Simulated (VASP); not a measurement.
Crystal: YPt.

```
Y Pt
1.0
    -1.91287    1.91287    2.67300
     1.91287   -1.91287    2.67300
     1.91287    1.91287   -2.67300
Y Pt
1 1
Direct
  0.50000 0.50000 0.00000
  0.00000 0.00000 0.00000
```

The cell was built by a generator and needn't be a form met in nature.

```yaml
Program: VASP 6.6.1
Task: relaxation of cell and atoms
Functional: LDA
Potentials_or_basis: VASP PAW LDA potentials, release 64 (Y_sv, Pt)
Cutoff: 600 eV
k_mesh: 10 × 10 × 10
Occupations: methfessel-paxton, width 0.1 eV
Spin: no spin polarisation
```

At the start: pressure 18.6 GPa; volume 19.56 Å³/atom.

Question: How do energy, volume and symmetry change on relaxing?

Answer: Over 10 steps the energy falls by 142.6 meV/atom and the volume is 22.31 Å³/atom (+14.1 %); space group Fm-3m (No. 225, to 0.05 Å).

The path:
| step | energy change (eV) | largest force (eV/Å) | pressure (GPa) | volume (Å³) |
| --- | --- | --- | --- | --- |
| 1 | 0.0000 | 0.0000 | 18.56 | 39.12 |
| 2 | 0.1385 | 0.0000 | -12.98 | 53.40 |
| 3 | -0.2847 | 0.0000 | -0.48 | 44.82 |
| 4 | -0.2850 | 0.0000 | -0.10 | 44.66 |
| 5 | -0.2849 | 0.0000 | 0.20 | 44.54 |
| 6 | -0.2852 | 0.0000 | 0.19 | 44.53 |
| 7 | -0.2852 | 0.0000 | 0.20 | 44.53 |
| 8 | -0.2852 | 0.0000 | -0.19 | 44.69 |
| 9 | -0.2853 | 0.0000 | 0.03 | 44.61 |
| 10 | -0.2853 | 0.0000 | -0.01 | 44.62 |

Final structure:
```
Y Pt
1.0
    -1.99076    1.99076    2.81469
     1.99076   -1.99076    2.81469
     1.99076    1.99076   -2.81469
Y Pt
1 1
Direct
  0.50000 0.50000 0.00000
  0.00000 0.00000 0.00000
```

Cost: the LDA cell relaxation behind this (2 atoms in its input) took 4.6 min of wall time on one MPI rank of Intel Xeon 6975P-C (Granite Rapids). Command: `mpirun -np 1 vasp_std > vasp.out`. The host was shared with other jobs, which can slow a run.
